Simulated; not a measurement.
# 6 guesses for Nd3Au and where they end

The calculation used DFT PBE, scalar-relativistic, plane waves, PAW, and for the lanthanide a 4f-in-core norm-conserving potential. Settings: cutoff 660 eV, Γ-centred meshes spaced at most about 0.3 Å⁻¹, and about 0.25 Å⁻¹ or finer for metals (2π included), Gaussian smearing. No spin polarisation in the final relaxations.

Each guess was relaxed in cell and atoms at zero pressure, within the symmetry of its start. All energies are static (0 K, no zero-point motion). Coordination counts all near atoms (those within 1.25 times the shortest distance at each site; a plus sign parts nearer from farther groups; a slash parts the counts of unlike sites).

```tsv
guess	made from	start group	V start (Å³/atom)	end group	V end (Å³/atom)	coordination at the end	gap on mesh (eV)	E over the lowest end (meV/atom)
1	CeMg3 type	P-6m2	30.3	P-6m2	33.0	Nd 3+3/12, Au 6	0	0
2	random cell	Pm-3n	28.4	?	?	?	?	?
3	random cell	Im-3m	27.2	Im-3m	31.4	Nd 6, Au 6	0	400
4	random cell	Fm-3m	26.1	Fm-3m (BiF3 (D0_3))	28.2	Nd 8+6, Au 8+6	0	166
5	random cell	Pm-3m	28.3	Pm-3m (ReO3)	48.7	Nd 2, Au 6	0	579
6	LuMg3 type	Pm-3m	34.2	Pm-3m (Cu3Au (L1_2))	28.8	Nd 12, Au 12	0	50
```

Guess 2 as it starts:

```yaml
crystal:
  lattice:
    - [6.10038, 0.00000, 0.00000]
    - [0.00000, 6.10038, 0.00000]
    - [0.00000, 0.00000, 6.10038]
  atoms:
    - { symbol: Nd, position: [0.25000, 0.00000, 0.50000] }
    - { symbol: Nd, position: [0.75000, 0.00000, 0.50000] }
    - { symbol: Nd, position: [0.50000, 0.25000, 0.00000] }
    - { symbol: Nd, position: [0.50000, 0.75000, 0.00000] }
    - { symbol: Nd, position: [0.00000, 0.50000, 0.25000] }
    - { symbol: Nd, position: [0.00000, 0.50000, 0.75000] }
    - { symbol: Au, position: [0.00000, 0.00000, 0.00000] }
    - { symbol: Au, position: [0.50000, 0.50000, 0.50000] }
```

Q: Predict the end of this guess and its energy over the lowest end.

A: It ends in the A15 type, space group Pm-3n (No. 223), with a = 6.143 Å, 29.0 Å³/atom and no gap. It lies 77 meV/atom over the lowest end, above guess 6 and below guess 4. Counting all near atoms, this end has Nd 2+12, Au 12 and the lowest (guess 1) has Nd 3+3/12, Au 6.

```cif
data_structure
_symmetry_space_group_name_H-M 'P 1'
_symmetry_Int_Tables_number 1
_cell_length_a 6.1427
_cell_length_b 6.1427
_cell_length_c 6.1427
_cell_angle_alpha 90.000
_cell_angle_beta 90.000
_cell_angle_gamma 90.000
_cell_volume 231.78
loop_
_atom_site_label
_atom_site_type_symbol
_atom_site_fract_x
_atom_site_fract_y
_atom_site_fract_z
_atom_site_occupancy
Nd1 Nd 0.25000 0.00000 0.50000 1
Nd2 Nd 0.75000 0.00000 0.50000 1
Nd3 Nd 0.50000 0.25000 0.00000 1
Nd4 Nd 0.50000 0.75000 0.00000 1
Nd5 Nd 0.00000 0.50000 0.25000 1
Nd6 Nd 0.00000 0.50000 0.75000 1
Au1 Au 0.00000 0.00000 0.00000 1
Au2 Au 0.50000 0.50000 0.50000 1
```

Energies over the elements count from the elements' standard structures at the same level, with no fitted energy shifts.

Q: Is the lowest end bound against the elements?

A: Yes: its formation energy is −0.28 eV/atom. Whether it is stable depends on the other phases of the system, which aren't compared here.

Spin–orbit coupling, which can matter for Au, is left out. A magnetic state wasn't ruled out in cells without spin, among them P-6m2, Fm-3m, Pm-3m at 48.7 Å³/atom. Cells relaxed within their symmetry can be saddle points. A lower structure may well exist outside this small set. Some candidate types were left out of the draw beforehand, so a known form may be missing.

The lanthanide is trivalent by construction, without f bands, f moments or other valences. The reference runs of the other elements, and any phases without the lanthanide, used 420 eV, which shifts energies against them by under 10 meV/atom. The lanthanide's reference is the lowest of its hcp, dhcp and fcc cells.

Run times: 6 of the runs behind this (PBE cell relaxation; inputs of 4 to 8 atoms) needed 74 s to 4.6 min of wall time each (median 2.1 min), on one thread of Intel Xeon at 2.7 GHz. Launch command: `dft run input.yaml --threads 1 --pin off --max-ram 2560MiB --backend cpu --events-out ev --progress --plain --runs-dir out`. The hosts were shared, and the program was a development build.
